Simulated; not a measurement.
input.yaml

```yaml
crystal:
  lattice:
    - [2.1969212036, 0.0, 0.0]
    - [0.0, 2.1969212036, 0.0]
    - [0.0, 0.0, 2.1969212036]
  atoms:
    - { symbol: Ni, position: [0.0, 0.0, 0.0] }
hamiltonian:
  xc: lda
  pseudopotentials:
    kind: paw
    paw:
      Ni: "pseudopotentials/Ni.paw"
basis:
  ecutwfc: 420
  fft_grid_basis: typed
kpoints:
  mp_grid: { grid: [16, 16, 16], shift: [0, 0, 0] }
magnetization:
  spin_polarized: false
scf:
  occupations: { method: fermi_dirac, width: 0.1 }
  lower_state_search: "off"
output:
  stress: true
  write_density: true
  write_potential: true
  elf: true
  volumetric_format: npy
```

and its output:

```
Warning: the record states the generating functional pbe (its physics header spells it `PBE`), which answers neither for hamiltonian.xc's functional nor for the lda family's — results may be inconsistent (PPs are generated against a specific XC)
Engine: dft, aarch64-unknown-linux-gnu
Pseudopotentials: kind: paw
Pseudopotential: Ni, paw, valence charge 18, recommended cutoff 420 eV (normal) 
Functional definition: SPW92
  exchange = slater_x
  correlation = pw_c
Crystal: 1 atoms, lattice volume = 10.603 Å³
Basis set: ecut = 420 eV, 203 PW (Γ)
Bands: 13, of which v1, the nominal top of the filled ones, is band 9 counted from 1 (8 counted from 0)
Symmetry: 48 space group operations
Space group: Pm-3m (ITA 221), of the structure as read, at distance tolerance 2.2e-5 Å
k-points: 165 of 4096
Non-local potential: Ni, projectors of the file, l = 0: 3, l = 1: 2, l = 2: 3, l = 3: 1
PAW form: soft (Blöchl's): semilocal exchange-correlation on the pseudo side does not see the compensation charge
PAW frozen core: Ni, regenerated for the run's functional, and the local potential with it (the file was generated under x = pbe(κ = 0.804, μ = 0.2195149727645171), c = pbe(β = 0.06672455060314922))
PAW one-centre angular grid: Ni, 590 points (default); XC on 64 Gauss nodes
Initial density: superposition of atomic densities (neutral atoms: chi_scale 0, normalization atom), corrected by the library's trained network
Initial wavefunctions: pseudopotential atomic-orbital guess
Functional: x = slater, c = lda
SCF iter   1: F=—  HF=-5772.591703 eV  |F-HF|=—  |Δ(HF+E_count)|=         —  Δρ=3.55e-2  dr2=6.34e-2  ethr=1.77e-3  ⟨swp⟩=5.1  Hψ=11299  notcnv=0
SCF iter   2: F=—  HF=-5772.580282 eV  |F-HF|=—  |Δ(HF+E_count)|=   1.14e-2  Δρ=1.37e-2  dr2=1.01e-2  ethr=3.52e-4  ⟨swp⟩=2.0  Hψ=4023  notcnv=0
SCF iter   3: F=—  HF=-5772.578519 eV  |F-HF|=—  |Δ(HF+E_count)|=   1.76e-3  Δρ=1.19e-3  dr2=7.30e-5  ethr=5.61e-5  ⟨swp⟩=1.5  Hψ=2418  notcnv=0
SCF iter   4: F=—  HF=-5772.578478 eV  |F-HF|=—  |Δ(HF+E_count)|=   4.05e-5  Δρ=1.21e-4  dr2=3.36e-7  ethr=4.05e-7  ⟨swp⟩=2.4  Hψ=3261  notcnv=0
SCF iter   5: F=—  HF=-5772.578479 eV  |F-HF|=—  |Δ(HF+E_count)|=   4.08e-7  Δρ=4.89e-5  dr2=1.39e-7  ethr=1.87e-9  ⟨swp⟩=2.1  Hψ=3504  notcnv=0
SCF iter   6: F=-5772.578479 eV  HF=-5772.578479 eV  |F-HF|=2.04e-10  |Δ(HF+E_count)|=   1.71e-8  Δρ=2.27e-6  dr2=3.01e-10  ethr=5.56e-10  ⟨swp⟩=7.8  Hψ=13349  notcnv=0
SCF 1 converged in 6 iterations: F = -5772.578479 eV  dr2 = 3.01e-10
SCF converged after 6 iterations
Free energy (F): -5772.578479 eV
Harris-Foulkes:  -5772.578479 eV  (|F-HF|=2.04e-10)
Internal energy: -5772.513252 eV  (E = F + TS)
E sigma→0 (E₀):  -5772.545865 eV
Entropy (-TS):   -0.065227 eV (-65.227 meV/atom)
Fermi energy:    18.311208 eV
--- Per-component energies (eV) ---
  E_band       = -278.813982
  E_kinetic    = 286.508081
  E_local      = -3508.428887  (includes V_loc(G=0)·N_el)
  E_nonlocal   = 641.445817
  E_hartree    = 1470.407418
  E_xc         = -85.163265
  E_vxc        = -110.260309  (∫ρ·V_xc dr)
  E_paw        = -1565.007886  (= ΣΔE_a)
  E_vpaw       = -528.892685  (= ΣTr[D̂ρ^β])
  E_aug_tail   = 0.000497  (compensation charges beyond the density's cutoff)
  E_ewald      = -3012.709148
  E_core_change = 0.434120  (= ΣΔE_core)
  E_smearing   = -0.065227  (= −TS)
  E_closure    = 0.000000  (closes the sum)
  Σ components = -5772.578479   (vs F -5772.578479, Δ=0.00e0)
--- Stress (GPa, compression-positive) ---
       19.137100       0.000000       0.000000
        0.000000      19.137100       0.000000
        0.000000       0.000000      19.137100
  P = ⅓ Tr σ = 19.1371 GPa (191.371 kbar)
--- Band table (eV; the first three rows and the last of 165) ---
  k-point 0: bands = ["-84.1451", "-44.7350", "-44.7350", "-44.7350", "9.1592", "14.0538", "14.0538", "18.4095", "18.4095", "18.4095", "39.8272", "39.8272", "39.8272"]
  k-point 1: bands = ["-84.1429", "-44.7521", "-44.7336", "-44.7336", "9.2908", "14.0745", "14.1213", "18.3509", "18.3509", "18.4141", "38.1456", "40.0085", "40.0085"]
  k-point 2: bands = ["-84.1368", "-44.8005", "-44.7295", "-44.7295", "9.6777", "14.1338", "14.3184", "18.1870", "18.1870", "18.4274", "35.3313", "40.5397", "40.5397"]
  k-point 164: bands = ["-83.9801", "-45.0714", "-45.0714", "-45.0714", "14.4887", "14.4887", "14.4887", "19.3650", "19.3650", "31.7273", "31.7273", "31.7273", "32.7192"]
```

Launched by

```sh
dft run input.yaml --threads 2 --pin off --max-ram 5120MiB --backend cpu --events-out ev --progress --plain --runs-dir out
```

On 2 threads of Arm Neoverse V1 (shared host) this took about 1.9 s of wall time and 3 s of CPU time.
